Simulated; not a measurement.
## Calculated with an electronic-structure code: BeTe, relaxation

Input:

```yaml
crystal:
  lattice:
    - [0.0, 3.363324, 0.0]
    - [6.185798, -1.681662, 0.0]
    - [-0.23269, 1.681662, -7.595008]
  atoms:
    - { symbol: Be, position: [0.65374, 0.12497, 0.81749] }
    - { symbol: Be, position: [0.34626, 0.87503, 0.18251] }
    - { symbol: Te, position: [0.92917, 0.69017, 0.83183] }
    - { symbol: Te, position: [0.07083, 0.30983, 0.16817] }
    - { symbol: Be, position: [0.11073, 0.77307, 0.55161] }
    - { symbol: Be, position: [0.88927, 0.22693, 0.44839] }
    - { symbol: Te, position: [0.30659, 0.42726, 0.81408] }
    - { symbol: Te, position: [0.69341, 0.57274, 0.18592] }
  symmetry: { tolerance: 0.0003 }
kpoints:
  mp_grid: { grid: [6, 6, 6], shift: [0, 0, 0] }
magnetization:
  spin_polarized: false
scf:
  occupations: { method: fermi_dirac }
  lower_state_search: "off"
hamiltonian:
  pseudopotentials: { kind: paw }
  xc: r2scan
basis:
  ecutwfc: 500
  fft_grid_basis: typed
relax:
  max_steps: 40
  f_tol: 0.03
output:
  forces: true
  stress: true
  eigenvalues: true
  bader: true
  populations: true
  elf: true
  write_potential: true
  volumetric_format: npy
  dos:
    e_range: [-12, 8]
    de: 0.05
    projected: { site_lists: { Be: [Be], Te: [Te] } }
checkpoint:
  read: saved_state
```

Launch command:

```bash
dft run input.yaml --threads 2 --pin off --max-ram 3584MiB --backend cpu --events-out ev --progress --plain --runs-dir out
```

Origin of the cell: a known structure type with other elements, at an estimated volume, so it need not be a known compound.

The smearing width isn't typed, so it takes its default of 0.1 eV.

The saved state is a converged single point of the same cell.

Steps:

```csv
step,ΔF (meV/atom),max force component (eV/Å),SCF iterations,step was
1,0.0,14.564,6,accepted
2,-996.0,7.053,6,accepted
3,-1562.8,3.342,6,accepted
4,-1871.9,1.636,6,accepted
5,-2030.8,1.161,6,accepted
6,-2111.8,0.661,6,accepted
7,-2178.6,0.563,6,accepted
8,-2235.9,0.416,6,accepted
9,-2255.0,0.213,6,accepted
10,-2257.1,0.211,7,accepted
11,-2259.3,0.033,5,accepted
12,-2259.4,0.010,6,accepted
```

The starting structure.

Space group C2/m (No. 12); the run's cell has a = 3.363 Å, b = 6.410 Å, c = 7.782 Å, α = 94.91°, β = 77.52°, γ = 105.21°. Shortest distances: Be–Te 2.21 Å, Te–Te 2.34 Å, Be–Be 2.89 Å.

The relaxed structure.

Space group C2/m (No. 12); the run's cell has a = 3.363 Å, b = 6.410 Å, c = 7.782 Å, α = 94.91°, β = 77.52°, γ = 105.21°. Shortest distances: Be–Be 2.28 Å, Be–Te 2.40 Å, Te–Te 3.36 Å.

```xyz
8
Lattice="0.0000 3.3633 0.0000 6.1858 -1.6817 0.0000 -0.2327 1.6817 -7.5950" Properties=species:S:1:pos:R:3 pbc="T T T"
Be   -0.1716    3.3633   -5.6946
Be    6.1247    0.0000   -1.9004
Te    4.3709    3.3633   -6.3414
Te    1.5822    0.0000   -1.2536
Be    5.4027    0.0000   -4.1776
Be    0.5504    3.3633   -3.4174
Te    1.5935    1.6817   -5.0599
Te    4.3596    1.6817   -2.5351
```

```yaml
Free_energy_lowered_by: 2259.4 meV/atom
Final_pressure: 7.39 GPa
Relaxation_steps_listed: 12
Gap_on_the_mesh: none (metal)
```

Caveats: no spin-orbit coupling, though heavy elements are present; the SCF threshold is looser than advised for a stress; the given cell is far from equilibrium, with atoms too close or a volume far off; the k mesh is coarse if the cell is a metal; the relaxation held the start's symmetry, so the end may be a saddle point.

It ran for 7.8 min on 2 threads of Arm Neoverse V1, on a shared host, peak memory 1.2 GiB, from a saved density.
